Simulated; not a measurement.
## Relaxation of TiSe2 in the CdI2-type structure, step by step

Level of theory: DFT, PBE, scalar-relativistic, no spin polarisation; plane waves to 420 eV with PAW datasets, Γ-centred 12×12×6 mesh, 0.05 eV Gaussian smearing. The datasets are the program's generated set soft_2.

The compound is reported in the structure type of the start.

```yaml
crystal:
  lattice:
    - [3.6088233171, 0.0, 0.0]
    - [-1.8044116585, 3.1253326703, 0.0]
    - [0.0, 0.0, 5.8217810115]
  atoms:
    - { symbol: Ti, position: [0.0, 0.0, 0.0] }
    - { symbol: Se, position: [0.3333333333, 0.6666666667, 0.252] }
    - { symbol: Se, position: [0.6666666667, 0.3333333333, 0.748] }
basis:
  ecutwfc: 420
  ecutrho_ratio: 4
kpoints:
  mp_grid: { grid: [12, 12, 6] }
hamiltonian:
  xc: pbe
scf:
  occupations: { method: gaussian, width: 0.05 }
output:
  forces: true
  stress: true
  eigenvalues: true
relax:
  f_tol: 0.01
  max_steps: 60
  cell: { stress_tol: 0.04 }
```

Launched as:
```sh
dft run input.yaml --threads 4 --pin off --max-ram 7168MiB --backend cpu --events-out ev --progress --plain --runs-dir out
```

Positions (Å) and forces (eV/Å) at the first step:

```xyz
3
Lattice="3.609 0.000 0.000 -1.804 3.125 0.000 0.000 0.000 5.822" Properties=species:S:1:pos:R:3:forces:R:3 pbc="T T T"
Ti    0.000    0.000    0.000    0.000    0.000    0.000
Se    0.000    2.084    1.467    0.000    0.000    0.398
Se    1.804    1.042    4.355    0.000    0.000   -0.398
```

Where does the relaxation end?

After 11 further evaluations the energy is 25.4 meV/atom lower and the largest force component 0.001 eV/Å; space group P-3m1.
```xyz
3
Lattice="3.545 0.000 0.000 -1.772 3.070 0.000 0.000 0.000 6.711" Properties=species:S:1:pos:R:3 pbc="T T T"
Ti    0.000    0.000    0.000
Se    0.000    2.047    1.545
Se    1.772    1.023    5.166
```

The course:

```tsv
step	E − E(end) (meV/atom)	largest force component (eV/Å)	P (GPa)	a (Å)	b (Å)	c (Å)	accepted
1	25.43	0.398	1.64	3.609	3.609	5.822	yes
2	16.17	0.495	-0.78	3.516	3.516	6.104	yes
3	2.74	0.006	0.09	3.554	3.554	6.280	yes
4	1.53	0.029	0.18	3.550	3.550	6.401	yes
5	1.19	0.006	0.04	3.546	3.546	6.497	yes
6	1.18	0.000	0.00	3.546	3.546	6.510	yes
7	0.38	0.000	0.08	3.546	3.546	6.510	yes
8	0.14	0.002	0.06	3.544	3.544	6.592	yes
9	0.06	0.001	0.02	3.545	3.545	6.648	yes
10	0.05	0.000	0.01	3.545	3.545	6.685	yes
11	0.05	0.001	0.00	3.545	3.545	6.711	yes
12	0.00	0.001	0.00	3.545	3.545	6.711	yes
```

Late in the path the plane-wave basis is renewed for the changed cell, which shifts energy and pressure at the same geometry (Pulay error), so rows before the renewal hold an offset.

Step 5 in full:

```xyz
3
Lattice="3.546 0.000 0.000 -1.773 3.071 0.000 0.000 0.000 6.497" Properties=species:S:1:pos:R:3:forces:R:3 pbc="T T T"
Ti    0.000    0.000    0.000    0.000    0.000    0.000
Se    0.000    2.047    1.543    0.000    0.000    0.006
Se    1.773    1.024    4.954    0.000    0.000   -0.006
```

It ran for 71 s on 4 threads of Intel(R) Xeon(R) Platinum 8259CL CPU @ 2.50GHz (Skylake/Cascade Lake), on a shared host, peak memory 0.57 GiB.

The structure is built of weakly bound layers, and this functional has no dispersion term, so their spacing and all that hangs on it (volume, the soft elastic constants, low modes, dielectric constants) are poorly given.
